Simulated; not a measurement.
Theory: DFT PBE, scalar-relativistic, plane waves, PAW. All cells share a 420 eV cutoff and Γ-centred k meshes spaced about 0.3 Å⁻¹ or finer (0.25 for metals, 2π included). No spin polarisation.

Temperature and zero-point effects are left out.

Compare these two cells of Hf2Pd2Se2Br2O3, each relaxed at this level.

A.

Space group P1 (No. 1). a = 5.761 Å, b = 5.870 Å, c = 6.872 Å, α = 96.27°, β = 102.51°, γ = 95.11°
```tsv
atom	site	symmetry	x	y	z
Hf	1a	1	0.7454	0.3960	0.3499
Hf	1a	1	0.2876	0.4532	0.5940
Pd	1a	1	0.9085	0.1329	0.8485
Pd	1a	1	0.2525	0.9032	0.3587
Se	1a	1	0.6347	0.4036	0.9372
Se	1a	1	0.6260	0.7817	0.5302
Br	1a	1	0.8527	0.9909	0.1535
Br	1a	1	0.2253	0.8208	0.8622
O	1a	1	0.9604	0.2892	0.5903
O	1a	1	0.4323	0.2452	0.4086
O	1a	1	0.0746	0.5831	0.3668
```

B.

Space group Cm (No. 8). a = 15.354 Å, b = 3.419 Å, c = 13.208 Å, α = 90.00°, β = 107.63°, γ = 90.00°
| atom | site | symmetry | x | y | z |
| --- | --- | --- | --- | --- | --- |
| Hf | 2a | m | 0.0549 | 0.0000 | 0.9386 |
| Hf | 2a | m | 0.3937 | 0.0000 | 0.7169 |
| Pd | 2a | m | 0.3208 | 0.5000 | 0.4904 |
| Pd | 2a | m | 0.1771 | 0.5000 | 0.2569 |
| Se | 2a | m | 0.0777 | 0.0000 | 0.1543 |
| Se | 2a | m | 0.2101 | 0.0000 | 0.4120 |
| Br | 2a | m | 0.4135 | 0.0000 | 0.9548 |
| Br | 2a | m | 0.2540 | 0.5000 | 0.7135 |
| O | 2a | m | 0.4030 | 0.0000 | 0.5787 |
| O | 2a | m | 0.1145 | 0.5000 | 0.9270 |
| O | 2a | m | 0.4691 | 0.5000 | 0.7783 |

Question: Which is lower in energy, and by how much?

Answer: B is lower, by 146 meV/atom. A has space group P1 (No. 1), 20.4 Å³/atom and a gap of 0.17 eV on its mesh; B has space group Cm (No. 8), 30.0 Å³/atom and a gap of 0.84 eV. Counting Br, O or Se atoms around Hf and Pd (for each partner element, those within 1.25 times its shortest distance or 1.15 times the sum of covalent radii, where it is the nearest in units of that sum or under 1.3; a plus sign parts groups by distance over the sum of covalent radii; a slash parts the counts of unlike sites), A has Hf 6, Pd 4/5 and B has Hf 6, Pd 2+2/4. Both come from trial cells of a structure search.

No dispersion correction is applied, so the spacing and binding between layers, chains or molecules are poorly described (Cm), and this can change margins and order among such cells. These runs have no spin–orbit coupling, which can matter for Hf. Kohn–Sham gaps at this level usually fall short of measured ones. Small gaps are read on the mesh alone, and bands can cross between its points. With atoms moved at random, B came back. A had no clear such test and can be a saddle point.

Run times: of two of the runs behind this (PBE cell relaxation; inputs of 11 atoms), the shorter needed 27 s of wall time and the longer 52 s, on 5 threads of AMD EPYC 9R45 (Zen 5). Launch command: `dft run input.yaml --threads 5 --pin off --max-ram 17920MiB --backend cpu --events-out ev --progress --plain --runs-dir out`. The hosts were shared, so the times are rough. The program was a development build.
